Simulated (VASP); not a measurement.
Write the native input for VASP 6.6.1 that does the following.

```yaml
Task: single point
Functional: PBEsol
Potentials_or_basis: VASP PAW PBE potentials, release 64 (Yb, H)
Cutoff: 520 eV
k_mesh: 10 × 10 × 10
Occupations: gaussian, width 0.05 eV
Spin: no spin polarisation
Dipole_correction: no
Further_INCAR_settings: ALGO = Fast; EDIFF = 1e-06; NBANDS = 22
```

The structure of YbH3 lies in POSCAR:

```
YbH3
1.0
    0.0000000000      2.5010058521      2.5010058521
    2.5010058521      0.0000000000      2.5010058521
    2.5010058521      2.5010058521      0.0000000000
Yb H
1 3
Direct
    0.0000000000      0.0000000000      0.0000000000
    0.5000000000      0.5000000000      0.5000000000
    0.2500000000      0.2500000000      0.2500000000
    0.7500000000      0.7500000000      0.7500000000
```

The cell comes from a database or a generator and needn't be the stable form of this composition.

The input as run:

INCAR

```
SYSTEM = YbH3
ALGO = Fast
EDIFF = 1E-6
ENCUT = 520
GGA = PS
ISIF = 2
ISMEAR = 0
LASPH = .True.
LCHARG = .False.
LREAL = .False.
LWAVE = .False.
NBANDS = 22
NELM = 100
PREC = Accurate
SIGMA = 0.05
```

KPOINTS

```
k-points
0
Gamma
  10 10 10
  0 0 0
```

Potentials or basis: VASP PAW PBE potentials, release 64 (Yb, H).

Command:

```console
$ cat potpaw_PBE.64/Yb/POTCAR potpaw_PBE.64/H/POTCAR > POTCAR
$ mpirun -np 1 vasp_std > vasp.out
```

It gave:

```yaml
Pressure: 0.0 GPa
Band_gap_on_the_k_mesh: none (metal or under the smearing width)
```

Caveat: the PAW data sets were made with another functional, which shifts forces and pressure a little; without U or exact exchange the f levels are misplaced, which can close gaps and shift moments and volumes.

Run time: 60 s on 1 thread of Intel(R) Xeon(R) 6975P-C (Granite Rapids) (shared host), peak memory 0.19 GiB.
